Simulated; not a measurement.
## CuO under changes of volume

One of the cells (12.605 Å³/atom); the others are scaled copies at fixed shape and fractional positions:

```xyz
4
Lattice="3.2880 0.0000 0.0000 -1.6440 2.8475 0.0000 0.0000 0.0000 5.3850" Properties=species:S:1:pos:R:3 pbc="T T T"
Cu    1.6440    0.9492    0.0000
Cu    0.0000    1.8983    2.6925
O     1.6440    0.9492    3.3667
O     0.0000    1.8983    0.6742
```

Measurements of this composition are mostly on another form, of space group No. 15.

| Item | Value |
| --- | --- |
| Program | unnamed code |
| Functional | PBEsol |
| Potentials or basis | built-in PAW |
| Cutoff | 420 eV (not typed: the program's choice for these potentials) |
| k mesh | 9 × 9 × 5 |
| Occupations | fermi-dirac, width 0.05 eV |
| Spin | no spin polarisation |

```csv
volume (Å³/atom),energy over the lowest point (meV/atom),pressure (GPa),largest force (eV/Å)
11.848,0.00,-9.2,0.098
12.100,16.46,-11.5,0.089
12.352,36.23,-13.4,0.079
12.605,58.84,-15.1,0.071
12.857,84.02,-16.6,0.063
13.109,111.42,-18.0,0.056
13.361,?,?,?
```

What does the run at 13.361 Å³/atom give?

Energy over the lowest point 140.70 meV/atom; pressure -19.1 GPa; largest force 0.049 eV/Å.

Worked out: A Birch-Murnaghan fit of order 3 (a polynomial in V^(-2/3)) to the other rows has no minimum within the range. It gives 140.85 meV/atom at 13.361 Å³/atom, against the run's 140.70, and -dE/dV = -19.3 GPa, against -19.1.

Energies are extrapolated to zero smearing.

Caveats: the run has no spin polarisation; the PAW data sets come from PBE, with cores solved anew for the run's functional, which leaves a small shift of forces and pressure.

Time and hardware: 7 timed runs behind this (PBEsol single point; inputs of 4 atoms) needed 1.9 to 2.6 s of wall time each (median 2.4 s), on 2 threads of Arm Neoverse V2. Launch command: `dft run input.yaml --threads 2 --pin off --max-ram 5632MiB --backend cpu --events-out ev --progress --plain --runs-dir out`. The hosts were shared, so the times are rough. The program was a development build.
